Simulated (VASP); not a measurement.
Al6Ir:

```xyz
7
Lattice="-3.3148 3.3148 3.2745 3.3148 -3.3148 3.2745 3.3148 3.3148 -3.2745" Properties=species:S:1:pos:R:3 pbc="T T T"
Al    0.0000    0.0000    4.6687
Al    0.0000    0.0000    1.8804
Al    0.0000    4.7062    0.0000
Al    0.0000    1.9233    0.0000
Al    4.7062    0.0000    0.0000
Al    1.9233    0.0000    0.0000
Ir    0.0000    0.0000    0.0000
```

The cell was built by a generator and needn't be a form met in nature.

```yaml
Program: VASP 6.6.1
Task: relaxation of cell and atoms
Functional: PBE
Potentials_or_basis: VASP PAW PBE potentials, release 64 (Al, Ir)
Cutoff: 520 eV
k_mesh: 4 × 4 × 4
Occupations: gaussian, width 0.15 eV
Spin: no spin polarisation
```

At the start: pressure 55.5 GPa; volume 20.56 Å³/atom.

Question: Where does the relaxation end?

Answer: Over 11 steps the energy falls by 2258.2 meV/atom and the volume is 25.74 Å³/atom (+25.2 %); space group Im-3m (No. 229, to 0.05 Å).

The path:
| step | energy change (eV) | largest force (eV/Å) | pressure (GPa) | volume (Å³) |
| --- | --- | --- | --- | --- |
| 1 | 0.0000 | 17.8733 | 55.51 | 143.92 |
| 2 | 23.0163 | 36.7475 | 13.12 | 348.95 |
| 3 | -13.0018 | 6.4537 | -3.91 | 200.92 |
| 4 | -14.5550 | 4.7079 | -2.96 | 189.45 |
| 5 | -15.5738 | 0.6877 | 5.16 | 167.26 |
| 6 | -15.6526 | 1.7199 | 2.47 | 172.57 |
| 7 | -15.6576 | 1.5282 | 3.03 | 171.67 |
| 8 | -15.8029 | 0.2040 | -0.72 | 181.92 |
| 9 | -15.8066 | 0.0887 | 0.11 | 180.10 |
| 10 | -15.8067 | 0.0810 | -0.10 | 180.42 |
| 11 | -15.8071 | 0.0394 | 0.05 | 180.21 |

Final structure:
```xyz
7
Lattice="-3.5578 3.5578 3.5592 3.5578 -3.5578 3.5592 3.5578 3.5578 -3.5592" Properties=species:S:1:pos:R:3 pbc="T T T"
Al    0.0000    0.0000    4.7760
Al    0.0000    0.0000    2.3424
Al    0.0000    4.7733    0.0000
Al    0.0000    2.3422    0.0000
Al    4.7733    0.0000    0.0000
Al    2.3422    0.0000    0.0000
Ir    0.0000    0.0000    0.0000
```

Caveat: the volume moved by over 15 % at a fixed basis, so the end points are rough.

The PBE cell relaxation behind this (7 atoms in its input) needed 95 s on one MPI rank of Intel Xeon Platinum 8488C (Sapphire Rapids). Launch command: `mpirun -np 1 vasp_std > vasp.out`. The host was shared with other jobs, which can slow a run.
